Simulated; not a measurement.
Input

```yaml
crystal:
  lattice:
    - [4.7366819425, 0.0, 0.0]
    - [0.0, 4.7366819425, 0.0]
    - [0.0, 0.0, 4.7366819425]
  atoms:
    - { symbol: Cs, position: [0.0, 0.0, 0.0] }
hamiltonian:
  xc: lda
  pseudopotentials:
    kind: paw
    paw:
      Cs: "pseudopotentials/Cs.paw"
basis:
  ecutwfc: 420
  fft_grid_basis: typed
kpoints:
  mp_grid: { grid: [11, 11, 11], shift: [0, 0, 0] }
magnetization:
  spin_polarized: false
scf:
  occupations: { method: fermi_dirac, width: 0.1 }
```

and its output:

```
Warning: the record states the generating functional pbe (its physics header spells it `PBE`), which answers neither for hamiltonian.xc's functional nor for the lda family's — results may be inconsistent (PPs are generated against a specific XC)
Engine: dft, aarch64-unknown-linux-gnu
Pseudopotentials: kind: paw
Pseudopotential: Cs, paw, valence charge 9, recommended cutoff 420 eV (normal) 
Functional definition: SPW92
  exchange = slater_x
  correlation = pw_c
Crystal: 1 atoms, lattice volume = 106.273 Å³
Basis set: ecut = 420 eV, 2103 PW (Γ)
Bands: 9, of which v1, the nominal top of the filled ones, is band 5 counted from 1 (4 counted from 0)
Symmetry: 48 space group operations
Space group: Pm-3m (ITA 221), of the structure as read, at distance tolerance 4.7e-5 Å
k-points: 56 of 1331
Non-local potential: Cs, projectors of the file, l = 0: 3, l = 1: 2, l = 2: 2, l = 3: 2
PAW form: soft (Blöchl's): semilocal exchange-correlation on the pseudo side does not see the compensation charge
PAW frozen core: Cs, regenerated for the run's functional, and the local potential with it (the file was generated under x = pbe(κ = 0.804, μ = 0.2195149727645171), c = pbe(β = 0.06672455060314922))
PAW one-centre angular grid: Cs, 194 points (default); XC on 64 Gauss nodes
Initial density: superposition of atomic densities (neutral atoms: chi_scale 0, normalization atom), corrected by the library's trained network
Initial wavefunctions: pseudopotential atomic-orbital guess
Functional: x = slater, c = lda
SCF iter   1: F=—  HF=-5504.784768 eV  |F-HF|=—  |Δ(HF+E_count)|=         —  Δρ=2.28e-3  dr2=5.97e-3  ethr=1.77e-3  ⟨swp⟩=6.1  Hψ=4122  notcnv=0
SCF iter   2: F=—  HF=-5504.783339 eV  |F-HF|=—  |Δ(HF+E_count)|=   1.43e-3  Δρ=1.22e-3  dr2=2.33e-3  ethr=6.64e-5  ⟨swp⟩=2.9  Hψ=1188  notcnv=0
SCF iter   3: F=—  HF=-5504.783197 eV  |F-HF|=—  |Δ(HF+E_count)|=   1.41e-4  Δρ=1.69e-4  dr2=5.35e-5  ethr=2.59e-5  ⟨swp⟩=2.9  Hψ=823  notcnv=0
SCF iter   4: F=—  HF=-5504.783211 eV  |F-HF|=—  |Δ(HF+E_count)|=   1.34e-5  Δρ=3.24e-5  dr2=1.93e-6  ethr=5.94e-7  ⟨swp⟩=2.0  Hψ=635  notcnv=0
iter 5 did not close the SCF: its close was put off for the readings that it lacked (scf_convergence_deferred on its scf_iter line)
SCF iter   5: F=-5504.783210 eV  HF=-5504.783210 eV  |F-HF|=1.72e-9  |Δ(HF+E_count)|=   4.28e-7  Δρ=3.75e-6  dr2=9.90e-9  ethr=2.14e-8  ⟨swp⟩=2.0  Hψ=750  notcnv=0
SCF iter   6: F=-5504.783210 eV  HF=-5504.783210 eV  |F-HF|=8.19e-12  |Δ(HF+E_count)|=  3.11e-10  Δρ=2.63e-7  dr2=5.65e-11  ethr=1.10e-10  ⟨swp⟩=1.0  Hψ=1525  notcnv=0
SCF 1 converged in 6 iterations: F = -5504.783210 eV  dr2 = 5.65e-11
SCF converged after 6 iterations
Free energy (F): -5504.783210 eV
Harris-Foulkes:  -5504.783210 eV  (|F-HF|=8.19e-12)
Internal energy: -5504.743100 eV  (E = F + TS)
E sigma→0 (E₀):  -5504.763155 eV
Entropy (-TS):   -0.040110 eV (-40.110 meV/atom)
Fermi energy:    2.381043 eV
--- Per-component energies (eV) ---
  E_band       = -91.661577
  E_kinetic    = 141.119628
  E_local      = -392.960653  (includes V_loc(G=0)·N_el)
  E_nonlocal   = 32.775301
  E_hartree    = 137.691926
  E_xc         = -171.291465
  E_vxc        = -124.631078  (∫ρ·V_xc dr)
  E_paw        = -4903.017115  (= ΣΔE_a)
  E_vpaw       = -23.348579  (= ΣTr[D̂ρ^β])
  E_aug_tail   = -0.000001  (compensation charges beyond the density's cutoff)
  E_ewald      = -349.331277
  E_core_change = 0.270556  (= ΣΔE_core)
  E_smearing   = -0.040110  (= −TS)
  E_closure    = 0.000000  (closes the sum)
  Σ components = -5504.783210   (vs F -5504.783210, Δ=0.00e0)
```

Cost: the run behind this took 1.4 s of wall time on 2 threads of Arm Neoverse V1. The host was shared with other jobs. The program was a development build.
